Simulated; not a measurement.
# Photoemission of Si(111) with CH3, part 3 of 4

Aim: core-level components, unfolded bands and work function of Si(111) with CH3.

DFT, PBE, plane-wave PAW, default files, scalar-relativistic.

So far, gap on the k-mesh (eV): step 2 (relaxing the atoms) 1.08.

## 3. Layer-resolved bands, DOS and potential (continued)

This run's widths, added to any smearing of the DOS itself: Gaussian 0.45 eV, Lorentzian 0.05 eV plus 0.08 an eV of depth. The intensity by binding energy, zero at the valence-band maximum; values in % of the maximum within 13 eV:

| binding energy (eV) | 21.2 eV | 40.8 eV | 60 eV | 1486.7 eV | 8047.8 eV |
| --- | --- | --- | --- | --- | --- |
| -1.0 | 0.567 | 0.663 | 0.853 | 1.29 | 0.917 |
| -0.5 | 0.728 | 0.853 | 1.18 | 1.79 | 1.11 |
| 0.0 | 1.36 | 1.68 | 3.16 | 5.05 | 1.76 |
| 0.5 | 2.48 | 3.13 | 6.49 | 10.6 | 2.91 |
| 1.0 | 6.30 | 7.61 | 14.4 | 22.3 | 6.62 |
| 1.5 | 11.8 | 14.1 | 25.3 | 41.8 | 15.8 |
| 2.0 | 11.9 | 14.2 | 25.9 | 46.2 | 19.2 |
| 2.5 | 16.0 | 18.3 | 28.8 | 45.4 | 20.5 |
| 3.0 | 21.8 | 24.5 | 34.5 | 44.3 | 21.0 |
| 3.5 | 32.5 | 35.9 | 45.0 | 49.1 | 29.4 |
| 4.0 | 26.9 | 27.8 | 33.9 | 38.9 | 24.0 |
| 4.5 | 20.3 | 20.7 | 23.3 | 28.4 | 22.0 |
| 5.0 | 48.4 | 49.0 | 50.2 | 37.4 | 32.4 |
| 5.5 | 97.8 | 97.8 | 97.8 | 56.0 | 49.6 |
| 6.0 | 80.3 | 80.4 | 81.6 | 67.1 | 61.4 |
| 6.5 | 62.3 | 62.7 | 65.6 | 80.1 | 75.1 |
| 7.0 | 41.6 | 43.1 | 46.4 | 70.2 | 66.2 |
| 7.5 | 19.5 | 21.4 | 24.9 | 60.3 | 57.7 |
| 8.0 | 10.9 | 12.8 | 16.6 | 64.8 | 63.8 |
| 8.5 | 8.56 | 11.1 | 15.8 | 81.6 | 81.0 |
| 9.0 | 7.77 | 11.0 | 16.7 | 98.8 | 98.5 |
| 9.5 | 6.51 | 9.85 | 15.4 | 98.1 | 98.3 |
| 10.0 | 4.95 | 8.03 | 12.6 | 78.9 | 79.2 |
| 10.5 | 3.55 | 6.56 | 10.3 | 62.9 | 63.3 |
| 11.0 | 2.25 | 5.53 | 8.53 | 44.6 | 44.5 |
| 11.5 | - | 5.58 | 8.37 | 29.9 | 28.5 |
| 12.0 | - | 7.66 | 11.3 | 21.0 | 17.2 |
| 12.5 | - | 14.7 | 21.6 | 24.5 | 15.6 |
| 13.0 | - | 28.0 | 41.2 | 38.7 | 20.9 |
| 13.5 | - | 28.9 | 42.6 | 38.9 | 20.4 |
| 14.0 | - | 16.2 | 23.7 | 22.4 | 12.2 |
| 14.5 | - | 7.66 | 11.2 | 11.3 | 6.53 |
| 15.0 | - | 4.16 | 6.06 | 6.54 | 4.05 |
| 15.5 | - | 2.62 | 3.79 | 4.37 | 2.85 |

Maxima picked by a test of local sharpness, so broad peaks and shoulders can be missing; peaks within 0.45 eV of a curve's cut are left out. Valence peaks, by row:

| photon energy (eV) | binding energy (eV) | height (% of the maximum within 13 eV) | main shell | its share (%) |
| --- | --- | --- | --- | --- |
| 21.2 | 5.613 | 100 | C 2p | 64.69 |
| 21.2 | 3.663 | 34.43 | C 2p | 70.96 |
| 21.2 | 1.713 | 12.56 | C 2p | 44.93 |
| 40.8 | 13.26 | 31.43 | C 2s | 69.99 |
| 40.8 | 5.613 | 100 | C 2p | 77.6 |
| 40.8 | 3.613 | 37.7 | C 2p | 77.6 |
| 40.8 | 1.713 | 15.04 | C 2p | 45 |
| 60 | 13.26 | 46.23 | C 2s | 81.07 |
| 60 | 8.913 | 16.72 | Si 3s | 46.17 |
| 60 | 5.613 | 100 | C 2p | 76.24 |
| 60 | 3.613 | 46.48 | C 2p | 61.84 |
| 60 | 1.713 | 27.53 | Si 3p | 64.6 |
| 1487 | 13.26 | 42.35 | C 2s | 74.52 |
| 1487 | 9.213 | 100 | Si 3s | 94.02 |
| 1487 | 6.513 | 80.19 | Si 3s | 86.63 |
| 1487 | 3.513 | 49.3 | Si 3s | 49.75 |
| 1487 | 2.763 | 45.59 | Si 3p | 63.27 |
| 1487 | 2.263 | 46.57 | Si 3p | 66.49 |
| 1487 | 1.763 | 47.67 | Si 3p | 70.3 |
| 8048 | 13.21 | 22.29 | C 2s | 56.18 |
| 8048 | 9.263 | 100 | Si 3s | 98.79 |
| 8048 | 6.513 | 75.23 | Si 3s | 97.74 |
| 8048 | 3.563 | 29.71 | Si 3s | 87.16 |

From the valence-band maximum. Planar mean, electrostatic potential against z:

| z (Å) | planar mean, electrostatic potential (eV) |
| --- | --- |
| 0.0 | 4.21 |
| 0.5 | 4.38 |
| 1.0 | 4.54 |
| 1.5 | 4.65 |
| 2.0 | 4.65 |
| 2.5 | 4.65 |
| 3.0 | 4.65 |
| 3.5 | 4.65 |
| 4.0 | 4.65 |
| 4.5 | 4.65 |
| 5.0 | 4.64 |
| 5.5 | 4.62 |
| 6.0 | 4.51 |
| 6.5 | 3.99 |
| 7.0 | 2.07 |
| 7.5 | 1.78 |
| 8.0 | -4.05 |
| 8.5 | -9.77 |
| 9.0 | -11.0 |
| 9.5 | -6.86 |
| 10.0 | -0.00637 |
| 10.5 | 1.99 |
| 11.0 | -1.94 |
| 11.5 | -8.47 |
| 12.0 | -11.2 |
| 12.5 | -8.54 |
| 13.0 | -2.04 |
| 13.5 | 1.99 |
| 14.0 | 0.121 |
| 14.5 | -6.66 |
| 15.0 | -10.7 |
| 15.5 | -9.82 |
| 16.0 | -4.59 |
| 16.5 | 1.26 |
| 17.0 | 0.369 |
| 17.5 | -4.91 |
| 18.0 | -4.14 |
| 18.5 | 2.44 |
| 19.0 | 3.57 |
| 19.5 | 3.78 |
| 20.0 | 3.82 |
| 20.5 | 3.83 |
| 21.0 | 3.83 |
| 21.5 | 3.83 |
| 22.0 | 3.83 |
| 22.5 | 3.83 |
| 23.0 | 3.83 |
| 23.5 | 3.84 |
| 24.0 | 3.98 |
| 24.5 | 4.15 |

The intensity has structure finer than the step of the table below, so its rows give means over 1 eV, whole bins alone (the curve runs from -15.6 to 1.41 eV). Peaks (eV: height): C K -5.6: 99.9, -3.7: 38.8; C K, E along x -5.6: 135; C K, E along y -5.6: 135; C K, E along z -5.3: 38.7, -3.6: 103; Si K-beta -1.8: 100.0.

Shapes are the site's partial DOS without matrix elements, which overweights lines from ligand s bands. Intensity against emission energy less the core level's binding energy, zero at the valence-band maximum; means over each step; 7 of 9 lines; values in % of the unpolarised maximum:

| emission energy less the core level's binding energy (eV) | C K | C K, E along x | C K, E along y | C K, E along z | Si K-beta | Si K-beta, E along x | Si K-beta, E along y |
| --- | --- | --- | --- | --- | --- | --- | --- |
| -15 | 0.293 | 0.302 | 0.302 | 0.273 | 0.960 | 0.788 | 0.788 |
| -14 | 0.434 | 0.446 | 0.446 | 0.410 | 1.74 | 1.20 | 1.20 |
| -13 | 0.601 | 0.590 | 0.590 | 0.624 | 2.51 | 1.77 | 1.77 |
| -12 | 0.775 | 0.678 | 0.678 | 0.970 | 3.04 | 2.81 | 2.81 |
| -11 | 1.45 | 0.970 | 0.970 | 2.42 | 6.18 | 6.25 | 6.25 |
| -10 | 2.99 | 1.62 | 1.62 | 5.74 | 11.5 | 12.0 | 12.0 |
| -9 | 5.18 | 3.23 | 3.23 | 9.08 | 15.2 | 16.5 | 16.5 |
| -8 | 9.88 | 8.82 | 8.82 | 12.0 | 15.2 | 16.7 | 16.7 |
| -7 | 37.9 | 47.0 | 47.0 | 19.6 | 23.1 | 23.3 | 23.3 |
| -6 | 76.6 | 103 | 103 | 23.9 | 27.5 | 26.1 | 26.1 |
| -5 | 50.7 | 60.5 | 60.5 | 31.1 | 26.8 | 24.6 | 24.6 |
| -4 | 27.2 | 9.19 | 9.19 | 63.1 | 57.4 | 52.9 | 52.9 |
| -3 | 21.6 | 4.86 | 4.86 | 55.2 | 85.8 | 83.3 | 83.3 |
| -2 | 8.84 | 3.18 | 3.18 | 20.2 | 97.4 | 99.8 | 99.8 |
| -1 | 4.39 | 1.61 | 1.61 | 9.95 | 60.1 | 65.9 | 65.9 |
| 0 | 0.940 | 0.770 | 0.770 | 1.28 | 18.9 | 24.1 | 24.1 |

Sums over each group's atoms; left-over states aren't shared out by site. Site centres, by row:

| group | element | shell | occupied states | centre of occupied part (eV) | centre up to the window's top (eV) |
| --- | --- | --- | --- | --- | --- |
| adsorbate | C | 2s | 4.348 | -12.75 | -10.06 |
| adsorbate | C | 2p | 14.5 | -5.459 | -5.02 |
| adsorbate | H | 1s | 9.718 | -7.961 | -6.669 |
| layer 1 | Si | 3s | 4.496 | -8.186 | -5.425 |
| layer 1 | Si | 3p | 10.22 | -4.121 | -1.64 |
| layer 2 | Si | 3s | 4.749 | -7.824 | -5.146 |
| layer 2 | Si | 3p | 11.33 | -3.569 | -1.429 |
| layer 3 | Si | 3s | 4.727 | -7.899 | -4.986 |
| layer 3 | Si | 3p | 11.11 | -3.711 | -1.359 |
| middle | Si | 3s | 4.73 | -7.895 | -4.959 |
| middle | Si | 3p | 11.13 | -3.704 | -1.345 |
| other layers | Si | 3s | 9.303 | -8.03 | -5.172 |
| other layers | Si | 3p | 22.05 | -3.669 | -1.394 |
| other layers | H | 1s | 4.166 | -5.117 | -3.157 |

Recipe: projected DOS times atomic cross section and asymmetry factor (linear light, 10° from the polarisation), occupied states only, Fermi edge at 300 K, a Lorentzian width of 0.05 eV growing by 0.08 eV per eV of binding energy, and a resolution of 0.45 eV. Each atom is damped by exp[−depth/(λ cos θ)], θ = 45° from the normal, λ from the universal curve. Curves are cut 10 eV under the photon energy, above any shell that the free atom's threshold puts out of reach, or at the lower edge of the window: 11.2 eV at 21.2 eV, 15.6 eV at 40.8 eV, 15.6 eV at 60 eV, 15.6 eV at 1486.7 eV and 15.6 eV at 8047.8 eV. Matrix elements of the solid and inelastic losses aren't modelled, nor non-dipole terms, which matter above 3 keV.

Share of each shell in the spectrum's area (%), by photon energy:

| shell | 21.2 eV | 40.8 eV | 60 eV | 1486.7 eV | 8047.8 eV |
| --- | --- | --- | --- | --- | --- |
| C 2s | 0.4 | 13.5 | 18.5 | 9.5 | 4.7 |
| C 2p | 61.3 | 57.2 | 45.2 | 0.5 | 0.0 |
| H 1s | 29.8 | 16.1 | 10.3 | 0.3 | 0.1 |
| Si 3s | 3.2 | 6.6 | 9.9 | 71.2 | 91.9 |
| Si 3p | 5.3 | 6.6 | 16.2 | 18.6 | 3.4 |

Cross sections used, in Mb an electron:

| shell | 21.2 eV | 40.8 eV | 60 eV | 1486.7 eV | 8047.8 eV |
| --- | --- | --- | --- | --- | --- |
| C 2s | 0.58 | 0.56 | 0.38 | 3.1e-4 | 2.0e-6 |
| C 2p | 2.7 | 0.84 | 0.33 | 9.8e-6 | 1.2e-8 |
| H 1s | 1.9 | 0.29 | 0.092 | 3.0e-6 | 9.6e-9 |
| Si 3s | 0.13 | 0.19 | 0.15 | 5.3e-4 | 7.1e-6 |
| Si 3p | 0.15 | 0.14 | 0.13 | 8.8e-5 | 2.4e-7 |

Regions along c: top from 15.2 to 21.9 Å, middle from 9.7 to 15.1 Å, bottom from 3.0 to 9.6 Å.

States with weight above 0.08 nearest the zero at K of the zone, within the window kept, -7.4 to 4.7 eV (levels that the program groups as degenerate share a row):

| E (eV) | weight, total | weight, top | weight, middle | weight, bottom |
| --- | --- | --- | --- | --- |
| -4.38 | 1.00 | 0.08 | 0.71 | 0.20 |
| -3.94 | 1.00 | 0.03 | 0.16 | 0.77 |
| -3.77 | 1.00 | 0.42 | 0.53 | 0.04 |
| -3.60 | 1.00 | 0.29 | 0.24 | 0.45 |
| -3.03 | 1.00 | 0.32 | 0.46 | 0.21 |
| -2.29 | 1.00 | 0.07 | 0.64 | 0.27 |
| -2.23 | 1.00 | 0.26 | 0.66 | 0.08 |
| 2.35 | 1.00 | 0.14 | 0.71 | 0.14 |
| 2.58 | 1.00 | 0.12 | 0.56 | 0.30 |
| 2.62 | 1.00 | 0.21 | 0.56 | 0.21 |

States with weight above 0.08 nearest the zero at Γ of the zone, within the window kept, -7.4 to 4.7 eV (levels that the program groups as degenerate share a row):

| E (eV) | weight, total | weight, top | weight, middle | weight, bottom |
| --- | --- | --- | --- | --- |
| -1.33 | 1.00 | 0.21 | 0.56 | 0.22 |
| -0.87 | 1.00 | 0.06 | 0.74 | 0.18 |
| -0.87 | 1.00 | 0.06 | 0.74 | 0.18 |
| -0.43 | 1.00 | 0.21 | 0.33 | 0.44 |
| -0.43 | 1.00 | 0.21 | 0.33 | 0.44 |
| 0.00 | 1.00 | 0.20 | 0.54 | 0.24 |
| 0.00 | 1.00 | 0.20 | 0.54 | 0.24 |
| 1.74 | 1.00 | 0.30 | 0.59 | 0.10 |
| 2.04 | 1.00 | 0.21 | 0.44 | 0.33 |
| 2.41 | 1.00 | 0.08 | 0.52 | 0.37 |

States with weight above 0.08 nearest the zero at M of the zone, within the window kept, -7.4 to 4.7 eV (levels that the program groups as degenerate share a row):

| E (eV) | weight, total | weight, top | weight, middle | weight, bottom |
| --- | --- | --- | --- | --- |
| -3.00 | 1.00 | 0.15 | 0.67 | 0.17 |
| -2.46 | 1.00 | 0.06 | 0.72 | 0.20 |
| -1.91 | 1.00 | 0.18 | 0.61 | 0.20 |
| -1.86 | 1.00 | 0.22 | 0.33 | 0.43 |
| -1.28 | 1.00 | 0.21 | 0.56 | 0.23 |
| 1.08 | 1.00 | 0.13 | 0.70 | 0.16 |
| 1.68 | 1.00 | 0.21 | 0.45 | 0.31 |
| 1.73 | 1.00 | 0.20 | 0.45 | 0.33 |
| 2.12 | 1.00 | 0.15 | 0.58 | 0.26 |
| 3.22 | 1.00 | 0.23 | 0.53 | 0.22 |

The largest force component on a free atom is 0.002 eV/Å, so the atoms are at rest for these settings too.

Run time: 5 min on 4 threads of Arm Neoverse V2, shared host (SCF, states at listed k-points and DOS, PBE, Si6H4C, 44 atoms, k-mesh 3×3×1, cutoff 420 eV).

[end of part 3 of 4]

[Hosts, paths, dates, database ids (printed as entryN), source tags and the programs' standing remarks are cut or masked in the printed files.]

[Maps of the electrostatic potential energy from the program leave out the sawtooth potential of an applied field or a dipole correction, so their vacuum need not be flat; work functions include it.]
